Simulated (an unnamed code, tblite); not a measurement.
# Zn₂TeS with GFN1-xTB from a Python script

These are simulated results from tblite 0.8.0, not measurements. The cell was built from a prototype and was relaxed with r2SCAN in plane waves (unnamed code). It may be hypothetical. All runs are without spin polarisation.

Space group P3m1 (No. 156), trigonal; a = 4.070 Å, c = 6.685 Å in the conventional setting, 23.97 Å³ an atom. Around S lie 4 Zn at 2.33–2.44 Å; around Te lie 4 Zn at 2.58–2.64 Å; around Zn lie 1 S at 2.33 Å and 3 Te at 2.58 Å; around Zn lie 3 S at 2.44 Å and 1 Te at 2.64 Å.

tblite solves periodic systems at the zone centre alone, so the script builds a cluster of 3×3×2 conventional cells (72 atoms), which folds in a coarse mesh of k points.

Input script:

```python
import json
from ase import Atoms
from ase.build import make_supercell
from ase.units import Bohr, GPa, Hartree
from tblite.interface import Calculator

atoms = Atoms(['S', 'Te', 'Zn', 'Zn'],
              cell=[[4.069626, 0.0, -0.0], [-2.034813, 3.524399, 0.0], [-0.0, -0.0, 6.685221]],
              scaled_positions=[[0.666667, 0.333333, 0.001297], [0.333333, 0.666667, 0.495558], [0.666667, 0.333333, 0.653187], [0.333333, 0.666667, 0.099958]],
              pbc=True)
cluster = make_supercell(atoms, [[3, 0, 0], [0, 3, 0], [0, 0, 2]])
calc = Calculator('GFN1-xTB', cluster.numbers, cluster.positions / Bohr, lattice=cluster.cell[:] / Bohr, periodic=cluster.pbc)
calc.set('temperature', 0.02 / Hartree)
calc.set('max-iter', 150)
res = calc.singlepoint()
levels = res.get('orbital-energies') * Hartree
nv = round(res.get('orbital-occupations').sum() / 2)
cells = len(cluster) // len(atoms)
out = {'energy_per_cell': res.get('energy') * Hartree / cells, 'homo': levels[nv - 1], 'lumo': levels[nv],
       'stress': (-res.get('virial') * Hartree / cluster.get_volume() / GPa).tolist(), 'charges': res.get('charges')[:len(atoms)].tolist(), 'electrons': 2 * nv / cells}
json.dump(out, open('results.json', 'w'))
for key, value in out.items():
    print(key, value)
```

Command: `python run.py`.

Output:

```
------------------------------------------------------------
  cycle        total energy    energy error   density error
------------------------------------------------------------
      1     -165.1421347937  -1.6490607E+02   6.8443198E-01
      2     -167.0317444284  -1.8896096E+00   3.0821282E-01
      3     -167.2364837855  -2.0473936E-01   1.8927734E-01
      4     -167.2935740152  -5.7090230E-02   1.9935677E-02
      5     -167.2260037170   6.7570298E-02   3.8328162E-02
      6     -167.2995584746  -7.3554758E-02   9.2213999E-03
      7     -167.3000397585  -4.8128396E-04   7.4822747E-03
      8     -167.3016655839  -1.6258254E-03   4.9725348E-03
      9     -167.3029015390  -1.2359550E-03   1.2996014E-03
     10     -167.3029795780  -7.8039048E-05   4.6136149E-04
     11     -167.3029874929  -7.9148743E-06   2.4613338E-04
     12     -167.3029903353  -2.8423690E-06   6.4695005E-05
     13     -167.3029905542  -2.1896415E-07   4.8419806E-06
------------------------------------------------------------

energy_per_cell -252.9192366112231
homo -10.556256278957814
lumo -10.556255639631596
stress [[7.13189544809555, -3.479876941793599e-05, -3.0425877604387806e-05], [-3.4798769417967816e-05, 7.131858194242519, 1.9328792875553534e-05], [-3.0425877604667476e-05, 1.9328792875592596e-05, 5.6082428955388615]]
charges [-0.2932775152940417, -0.06740669686068106, 0.1683788850715594, 0.19228987404045506]
electrons 16.0
```

The cycle table is in hartree for the whole cluster, and the lines after it are in eV (the energy for one cell). The printed stress is in GPa and positive in compression, and the pressure is its mean diagonal.

GFN1-xTB gives no gap at the points read. On the same cell, plane-wave PBE (unnamed code, 12×12×4 k points and the special points) gives a gap of 0.31 eV and r2SCAN a gap of 0.75 eV; on shared hosts these took about 18 and 47 core-seconds on the 4-atom cell. Spin-orbit coupling, left out in all these runs, can cut or reorder the gap by tenths of an eV, up to about 1 eV with Pb or Bi.

The same script was run on cells scaled at fixed shape and fractional coordinates:

| volume (Å³/atom) | energy (meV/atom) | pressure (GPa, positive in compression) | gap (eV) |
| --- | --- | --- | --- |
| 21.09 | 224.2 | 19.86 | 0.00 |
| 22.53 | 82.8 | 12.12 | 0.00 |
| 23.97 | 0.0 | 6.62 | 0.00 |
| 25.41 | -40.8 | 2.65 | 0.00 |
| 26.85 | -50.6 | -0.30 | 0.00 |

A Birch-Murnaghan fit puts the minimum at 26.69 Å³/atom, 11.4 % above the given cell, with a bulk modulus of 47.5 GPa at fixed shape.

xTB was fitted mostly to molecules, and a small cluster samples few k points, so gaps, pressures and kinks along a curve can be far from a solid's.

Spin-orbit coupling is left out, which matters wherever the heavy atoms make up the band edges.
